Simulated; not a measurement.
**ThTeO (PbFCl type): other levels of theory at one geometry**

One table from this session's results is given with a row withheld; the runs are named, their logs left out.

Program: an electronic-structure code. Level of theory: DFT at several levels, plane waves, PAW. These are calculated values, not measurements.

2 further runs of the same task are left out: 1 that didn't finish, 1 set aside as unsound or not needed.

## Starting point

Symmetry: P4/nmm, No. 129, tetragonal system. Conventional cell: a = 4.037 Å, b = 4.037 Å, c = 9.126 Å, α = 90.00°, β = 90.00°, γ = 90.00°. Th (site symmetry 4mm) has 4 O at 2.41 Å and 4 Te at 3.29 Å as nearest neighbours. Around O (site symmetry -4m2) lie 4 Th at 2.41 Å. Around Te (site symmetry 4mm) lie 4 Th at 3.29 Å.

Coordinates:

```
CELL_PARAMETERS angstrom
4.03653 0.00000 0.00000
0.00000 4.03653 0.00000
0.00000 0.00000 9.12560
ATOMIC_POSITIONS crystal
Th 0.50000 0.00000 0.14467
Th 0.00000 0.50000 0.85533
O 0.00000 0.00000 0.00000
O 0.50000 0.50000 0.00000
Te 0.50000 0.00000 0.67516
Te 0.00000 0.50000 0.32484
```

An earlier run at PBE left this cell at 24.781 Å³/atom and -0.01 GPa (8×8×4 mesh), gap on the mesh 0.74 eV.

Levels to run: PBE+SOC; r²SCAN; PBEsol; LDA; HSE06. Hardware: 4 threads of Arm Neoverse V2, shared host.

Set-up of the first run:

File input.yaml:

```yaml
crystal:
  lattice:
    - [4.036533955, 0.0, 0.0]
    - [0.0, 4.036533955, 0.0]
    - [0.0, 0.0, 9.125599634]
  atoms:
    - { symbol: Th, position: [0.5, 0.0, 0.1446681174] }
    - { symbol: Th, position: [0.0, 0.5, 0.8553318826] }
    - { symbol: O, position: [0.0, 0.0, 0.0] }
    - { symbol: O, position: [0.5, 0.5, 0.0] }
    - { symbol: Te, position: [0.5, 0.0, 0.6751551325] }
    - { symbol: Te, position: [0.0, 0.5, 0.3248448675] }
basis:
  ecutwfc: 420
  ecutrho_ratio: 4
kpoints:
  mp_grid: { grid: [8, 8, 4] }
hamiltonian:
  xc: pbe
scf:
  occupations: { method: gaussian, width: 0.05 }
output:
  forces: true
  stress: true
  eigenvalues: true
  populations: true
  hubbard: { sites: [{ species: Th, l: f }] }
  dos: { projected: true, de: 0.02 }
  write_density: true
  write_potential: true
  elf: true
  volumetric_format: npy
magnetization:
  noncollinear: true
  spin_orbit: true
```

On the command line:

```console
> dft run input.yaml --threads 4 --pin off --max-ram 8192MiB --backend cpu --events-out ev --progress --plain --runs-dir out
```

Among the steps run: PBE+SOC; r²SCAN; PBEsol; LDA; HSE06.

One of the session's tables, all rows but one given; the rest of the session is left out.

```
  level  gap on the mesh (eV)  pressure (GPa)
    PBE                  0.74             0.0
    LDA                  0.69            -5.6
 PBEsol                  0.68            -3.6
PBE+SOC                  0.44            -0.1
 r²SCAN                  1.11            -0.4
  HSE06                     ?               ?
```

Estimate the missing values for HSE06.

The run gave: gap on the mesh (eV): 1.46; pressure (GPa): -1.7. In the column «gap on the mesh (eV)» it is the highest.

The pressure runs from -5.6 GPa (LDA) to 0.0 GPa (PBE); a negative pressure means that level wants a smaller cell, a positive one a larger cell. The gap is widest with HSE06 (1.46 eV) and narrowest with PBE+SOC (0.44 eV). Total energies of different levels have different zeros and can't be compared.

Limits of these values: Warnings in the runs' records: stress scf threshold loose, stress exchange threshold loose.

Wall-clock times with 6 atoms in the input: LDA single point, 5.2 s; PBEsol single point, 5.4 s; r2SCAN single point, 12 s; PBE single point, 28 s; HSE06 single point, 34 s; PBE single point with spin-orbit coupling, 56 s. They ran on 4 threads of Arm Neoverse V2. Each time covers all that its run computed. The machines were shared, and the program was a development build.
